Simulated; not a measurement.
Compounds of N: energies of formation from the elements

All-electron LAPW under PBE, scalar-relativistic, energies extrapolated to zero smearing, at cells relaxed on PAW files: Cu₃N (Pm-3m), a = 3.83 Å, b = 3.83 Å, c = 3.83 Å, α = 90.00°, β = 90.00°, γ = 90.00°; TaN (Fm-3m), a = 4.42 Å, b = 4.42 Å, c = 4.42 Å, α = 90.00°, β = 90.00°, γ = 90.00°; WN₂ (R-3m), a = 3.02 Å, b = 3.02 Å, c = 17.21 Å, α = 90.00°, β = 90.00°, γ = 120.00°; SrN₂ (I4/mmm), a = 3.84 Å, b = 3.84 Å, c = 6.29 Å, α = 90.00°, β = 90.00°, γ = 90.00°.

The elements are taken as Cu fcc, N N2 gas, Sr fcc, Ta bcc, W bcc, by the same method, without zero-point or thermal terms. The structures needn't be the ground states, and some are hypothetical. Spin–orbit coupling is left out, and cells without a listed moment are non-magnetic or ran without spin. k spacings are 0.16 to 0.3 Å⁻¹, smearing 0.02 to 0.05 eV.

| compound | ΔE LAPW (eV/atom) | PAW − LAPW (meV/atom) | V (Å³/atom) | volume change by scalar relativity (%) |
| --- | --- | --- | --- | --- |
| Cu₃N (Pm-3m) | ? | -0.4 | 14.01 | – |
| TaN (Fm-3m) | ? | -9.1 | 10.77 | -4.4 |
| WN₂ (R-3m) | 0.139 | -3.8 | 15.08 | -1.9 |
| SrN₂ (I4/mmm) | -0.470 | -3.6 | 15.49 | -0.6 |

(1) What belongs in the row "Cu₃N (Pm-3m)", column "ΔE LAPW (eV/atom)"?

(2) What belongs in the row "TaN (Fm-3m)", column "ΔE LAPW (eV/atom)"?

Answers

(1) 0.302.

(2) -0.816.

Timing: 14 timed runs behind this (inputs of 2 to 4 atoms) took 2.3 s to 11 min of wall time each (median 52 s), on 1 to 2 threads of various AMD EPYC, Arm Neoverse and Intel Xeon processors. Launch command of the longest: `dft run input.yaml --threads 2 --pin off --max-ram 6144MiB --backend cpu --events-out ev --progress --plain --runs-dir out`. The hosts were shared with other jobs. The program was a development build.
